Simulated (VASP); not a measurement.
# Au: self-consistent run

Au, P-3m1 (no. 164), 2 atoms in the cell. RPBE; PAW potentials Au (PBE set).

The cell is changed on purpose: last atom moved by 0.04 Å along z, cell strained by -1.0% along z.

What the run is for: stress.

## Input

INCAR:
```
SYSTEM = Au
GGA = RP
ISMEAR = 1
SIGMA = 0.05
LWAVE = .FALSE.
LCHARG = .FALSE.
ISIF = 2
PREC = Accurate
LASPH = .TRUE.
LREAL = .FALSE.
ALGO = Normal
EDIFF = 1E-8
NELM = 120
GGA_COMPAT = .FALSE.
ENCUT = 600
NBANDS = 31
```

KPOINTS:
```
Automatic mesh
0
Gamma
  21 21 11
  0 0 0
```

POSCAR:
```
Au
1.0
    2.9000000000      0.0000000000      0.0000000000
   -1.4500000000      2.5114736710      0.0000000000
    0.0000000000      0.0000000000      4.8312000000
Au
2
Direct
    0.6666666700      0.3333333300      0.2500000000
    0.3333333300      0.6666666700      0.7581967200
```

Commands:
```
cat potpaw_PBE.64/Au/POTCAR > POTCAR
mpirun -np 1 vasp_std > vasp.out
```

## Result

- Pressure (GPa): 7.20
- Gap on the mesh (eV): 0.000
- Fermi level (eV): 9.059

The largest force is 0.304 eV/A.

VASP 6.6.1 took 192 s on 1 core (Intel Xeon 6975P-C (Granite Rapids)), a shared host.
